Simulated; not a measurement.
# LaCoO3 (perovskite): a single-point run

Wanted: a converged single-point run for LaCoO3 (perovskite), and a check of what comes out. The structure is shown as the input types it.

Program: an electronic-structure code. Level of theory: DFT PBE, spin-orbit coupling, plane waves, PAW. These are calculated values, not measurements.

### Step 1. The starting structure

The structure is cubic, space group Pm-3m (No. 221). The conventional cell has a = 3.838 Å, b = 3.838 Å, c = 3.838 Å, α = 90.00°, β = 90.00°, γ = 90.00°. Around La (site symmetry m-3m) lie 12 O at 2.71 Å. Around Co (site symmetry m-3m) lie 6 O at 1.92 Å. Around O (site symmetry 4/mmm) lie 2 Co at 1.92 Å and 4 La at 2.71 Å.

As a file:

```xyz
5
Lattice="3.8376 0.0000 0.0000 0.0000 3.8376 0.0000 0.0000 0.0000 3.8376" Properties=species:S:1:pos:R:3 pbc="T T T"
La    0.0000    0.0000    0.0000
Co    1.9188    1.9188    1.9188
O     0.0000    1.9188    1.9188
O     1.9188    1.9188    0.0000
O     1.9188    0.0000    1.9188
```

### Step 2. Running it

File input.yaml:

```yaml
crystal:
  lattice:
    - [3.8375587548, 0.0, 0.0]
    - [0.0, 3.8375587548, 0.0]
    - [0.0, 0.0, 3.8375587548]
  atoms:
    - { symbol: La, position: [0.0, 0.0, 0.0] }
    - { symbol: Co, position: [0.5, 0.5, 0.5], spin: 4.0, spin_axis: [0.0, 0.0, 1.0] }
    - { symbol: O, position: [0.0, 0.5, 0.5] }
    - { symbol: O, position: [0.5, 0.5, 0.0] }
    - { symbol: O, position: [0.5, 0.0, 0.5] }
basis:
  ecutwfc: 420
  ecutrho_ratio: 4
kpoints:
  mp_grid: { grid: [1, 1, 1] }
hamiltonian:
  xc: pbe
scf:
  occupations: { method: gaussian, width: 0.05 }
  max_iter: 75
output:
  forces: true
  stress: true
magnetization:
  noncollinear: true
  spin_orbit: true
```

Launch:

```console
$ dft run input.yaml --threads 4 --pin off --max-ram 8192MiB --backend cpu --events-out ev --progress --plain --runs-dir out
```

**Question.** How will this run end, and is anything wrong with its input?

The run converged and reported no error, with warnings (stress scf threshold loose). It gives a pressure of 34 GPa, which is large; a structure far from rest gives such values too, whatever the setting.

In the input, kpoints.mp_grid.grid is [1, 1, 1]. Band dispersion is ignored when only one k-point is used.

To check: set kpoints.mp_grid.grid to [8, 8, 8].

Run times: of two timed runs behind this (inputs of 5 atoms), the shorter needed 3.2 s of wall time and the longer 12 s, on 4 threads of AMD EPYC 9R45 (Zen 5). For example: PBE single point with spin-orbit coupling, 12 s. The hosts were shared, and the program was a development build.
